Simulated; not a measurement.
The calculation used an electronic-structure code, DFT PBE, scalar-relativistic, plane waves, PAW. Settings: cutoff 420 eV, Γ-centred meshes spaced at most about 0.3 Å⁻¹, and about 0.25 Å⁻¹ or finer for metals (2π included), Gaussian smearing. Collinear spin in cells that started with moments and kept them past the coarse steps, no spin elsewhere.

These are static total energies at zero pressure.

Compare these two cells of TiSi₃N₄, each relaxed at this level.

A. (site moments Ti 0.4 μB)

```
CELL_PARAMETERS angstrom
-2.10155 2.10155 4.20186
2.10155 -2.10155 4.20186
2.10155 2.10155 -4.20186
ATOMIC_POSITIONS crystal
Ti 0.50000 0.50000 0.00000
Si 0.00000 0.00000 0.00000
Si 0.75000 0.25000 0.50000
Si 0.25000 0.75000 0.50000
N 0.23050 0.23050 0.00000
N 0.00000 0.50000 0.50000
N 0.76950 0.76950 0.00000
N 0.50000 0.00000 0.50000
```

B. (no spin)

```
CELL_PARAMETERS angstrom
2.96375 0.00000 0.00000
0.00000 2.96375 0.00000
0.00000 0.00000 8.43705
ATOMIC_POSITIONS crystal
Ti 0.00000 0.00000 0.50000
Si 0.00000 0.00000 0.00000
Si 0.50000 0.50000 0.25774
Si 0.50000 0.50000 0.74226
N 0.00000 0.00000 0.23406
N 0.50000 0.50000 0.50000
N 0.00000 0.00000 0.76594
N 0.50000 0.50000 0.00000
```

**Question.** Which form is favoured at zero pressure, and by what margin per atom?

**Answer.** B is lower, by 37 meV/atom. A has Ti and Si ordered on rock salt sites, space group I4/mmm (No. 139), 9.3 Å³/atom and no gap on its mesh; B has Ti and Si ordered on rock salt sites, space group P4/mmm (No. 123), 9.3 Å³/atom and no gap. Their magnetic states differ too. In A, Ti is surrounded by 4 N at 2.10 Å, 2 N at 2.26 Å and 12 Si at 2.97 Å; Si on a site of symmetry 4/mmm has 2 N at 1.94 Å, 4 N at 2.10 Å, 8 Si at 2.97 Å and 4 Ti at 2.97 Å; N on a site of symmetry 4mm is surrounded by 1 Si at 1.94 Å, 4 Si at 2.11 Å and 1 Ti at 2.26 Å; 2 more sites not described. In B, around Ti lie 4 N at 2.10 Å, 2 N at 2.24 Å and 8 Si at 2.93 Å; Si on a site of symmetry 4/mmm is surrounded by 2 N at 1.97 Å and 4 N at 2.10 Å; around N on a site of symmetry 4mm lie 1 Si at 1.97 Å, 4 Si at 2.11 Å and 1 Ti at 2.24 Å; 3 more sites not described. Both come from invented guesses. A third cell relaxed alike, in Pm, lies 0.70 eV/atom below the lower of the two.

The magnetic state reached may not be the lowest. Cells relaxed within their symmetry can be saddle points. Some structure types and database cells were kept out of the candidates from the start, so a known form may be missing.

Timing: 3 of the runs behind this (PBE cell relaxation; inputs of 8 atoms) took 2.1 to 7.2 min of wall time each, on one thread of Arm Neoverse V2. Launch command: `dft run input.yaml --threads 1 --pin off --max-ram 2560MiB --backend cpu --events-out ev --progress --plain --runs-dir out`. The hosts were shared, so the times are rough. The program was a development build.
